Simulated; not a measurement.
Level of theory: DFT PBE, scalar-relativistic, plane waves, PAW. Settings: cutoff 420 eV, Γ-centred meshes spaced at most about 0.3 Å⁻¹, and about 0.25 Å⁻¹ or finer for metals (2π included), Gaussian smearing. No spin polarisation.

Each guess is relaxed in cell and atoms at zero pressure, on a coarse mesh first where it starts far from rest and then on a converged one. The steps can't lower the symmetry of the start, but it can rise. Energies are static (0 K, no zero-point motion).

Two unrelaxed guesses for ZrB₄C₂:

Guess 1.

```cif
data_structure
_symmetry_space_group_name_H-M 'F-43m'
_symmetry_Int_Tables_number 216
_cell_length_a 6.9427
_cell_length_b 6.9427
_cell_length_c 6.9427
_cell_angle_alpha 90.000
_cell_angle_beta 90.000
_cell_angle_gamma 90.000
_cell_volume 334.65
loop_
_atom_site_label
_atom_site_type_symbol
_atom_site_symmetry_multiplicity
_atom_site_Wyckoff_symbol
_atom_site_fract_x
_atom_site_fract_y
_atom_site_fract_z
_atom_site_occupancy
Zr1 Zr 4 a 0.00000 0.00000 0.00000 1
B1 B 16 e 0.35541 0.14459 0.85541 1
C1 C 4 b 0.50000 0.00000 0.00000 1
C2 C 4 d 0.25000 0.25000 0.75000 1
```

Guess 2.

```cif
data_structure
_symmetry_space_group_name_H-M 'I4/mmm'
_symmetry_Int_Tables_number 139
_cell_length_a 5.7169
_cell_length_b 5.7169
_cell_length_c 4.5103
_cell_angle_alpha 90.000
_cell_angle_beta 90.000
_cell_angle_gamma 90.000
_cell_volume 147.41
loop_
_atom_site_label
_atom_site_type_symbol
_atom_site_symmetry_multiplicity
_atom_site_Wyckoff_symbol
_atom_site_fract_x
_atom_site_fract_y
_atom_site_fract_z
_atom_site_occupancy
Zr1 Zr 2 a 0.00000 0.00000 0.00000 1
B1 B 8 h 0.80443 0.80443 0.50000 1
C1 C 4 d 0.00000 0.50000 0.75000 1
```

Question: Do they relax into the same structure? If not, which is lower?

Answer: No. Guess 1 ends lower, by 0.60 eV/atom. Guess 1: F-43m at 12.0 Å³/atom → F-43m at 12.2 Å³/atom; Guess 2: I4/mmm at 10.5 Å³/atom → I4/mmm at 8.9 Å³/atom. The shortest distance is 1.50 Å (B–C) in the end of guess 1 and 1.76 Å (B–B) in the end of guess 2. The end of guess 2 holds B–B units of three or more atoms (shortest 1.76 Å); in the end of guess 1 the shortest B–B distance is 2.45 Å. End of guess 1. Conventional cell: a = 6.988 Å. Zr is surrounded by 12 B at 2.90 Å and 4 C at 3.03 Å; B is surrounded by 2 C at 1.50–1.53 Å, 6 B at 2.45–2.49 Å and 3 Zr at 2.90 Å; C on its first site has 4 B at 1.50 Å; 1 more site not described. End of guess 2. Conventional cell: a = 5.303 Å, c = 4.428 Å. Zr has 12 B at 2.51–2.54 Å and 8 C at 2.87 Å; around B lie 2 B at 1.76 Å, 4 C at 2.27 Å, 3 B at 2.48–2.55 Å and 3 Zr at 2.51–2.54 Å; C has 2 C at 2.21 Å, 8 B at 2.27 Å and 4 Zr at 2.87 Å.

Ends held by symmetry can be saddle points. Even the lowest of the cells shown lies +1.16 eV/atom against the elements. Some types were kept out of the candidates beforehand, so the set may lack a known form.
